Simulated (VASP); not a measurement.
B6As:

```
B As
1.0
     4.26207    0.00000    0.00000
    -2.13103    3.69106    0.00000
     0.00000    0.00000    3.61149
B As
6 1
Cartesian
  -0.7109 1.2314 1.8057
  1.4201 2.4597 1.8057
  1.4219 0.0000 1.8057
  -1.4201 2.4597 1.8057
  0.7109 1.2314 1.8057
  2.8402 0.0000 1.8057
  0.0000 0.0000 0.0000
```

The cell was built by a generator and needn't be a form met in nature.

- Program: VASP 6.6.1
- Task: relaxation of cell and atoms
- Functional: PBE
- Potentials or basis: VASP PAW PBE potentials, release 64 (B, As)
- Cutoff: 600 eV
- k mesh: 7 × 7 × 7
- Occupations: gaussian, width 0.05 eV
- Spin: no spin polarisation

At the start: pressure 116.1 GPa; volume 8.12 Å³/atom.

Q: How do energy, volume and symmetry change on relaxing?

A: Over 11 steps the energy falls by 1361.9 meV/atom and the volume is 11.83 Å³/atom (+45.7 %); space group P6/mmm (No. 191, to 0.05 Å).

The path:
| step | energy change (eV) | largest force (eV/Å) | pressure (GPa) | volume (Å³) |
| --- | --- | --- | --- | --- |
| 1 | 0.0000 | 0.1576 | 116.09 | 56.81 |
| 2 | -4.7293 | 0.4753 | -26.28 | 116.58 |
| 3 | -9.4977 | 0.5163 | -2.39 | 84.06 |
| 4 | -9.5084 | 0.5229 | -0.98 | 83.25 |
| 5 | -9.5100 | 0.5282 | 0.07 | 82.66 |
| 6 | -9.5261 | 0.2786 | 0.28 | 82.67 |
| 7 | -9.5331 | 0.0004 | 0.14 | 82.67 |
| 8 | -9.5331 | 0.0096 | 0.14 | 82.67 |
| 9 | -9.5331 | 0.0103 | 0.00 | 82.77 |
| 10 | -9.5331 | 0.0106 | -0.03 | 82.79 |
| 11 | -9.5332 | 0.0042 | 0.00 | 82.80 |

Final structure:
```
CELL_PARAMETERS angstrom
5.10256 0.00000 0.00000
-2.55128 4.41895 0.00000
0.00000 0.00000 3.67223
ATOMIC_POSITIONS crystal
B 0.00000 0.33182 0.50000
B 0.66818 0.66817 0.50000
B 0.33182 0.00000 0.50000
B 0.00000 0.66817 0.50000
B 0.33183 0.33182 0.50000
B 0.66817 0.00000 0.50000
As 0.00000 0.00000 0.00000
```

Caveat: the volume moved by over 15 % at a fixed basis, so the end points are rough.

Run time: the PBE cell relaxation behind this (7 atoms in its input) took 3.3 min (wall time) on one MPI rank of Intel Xeon Platinum 8259CL (Skylake/Cascade Lake). Command: `mpirun -np 1 vasp_std > vasp.out`. The host was shared, so the time is rough.
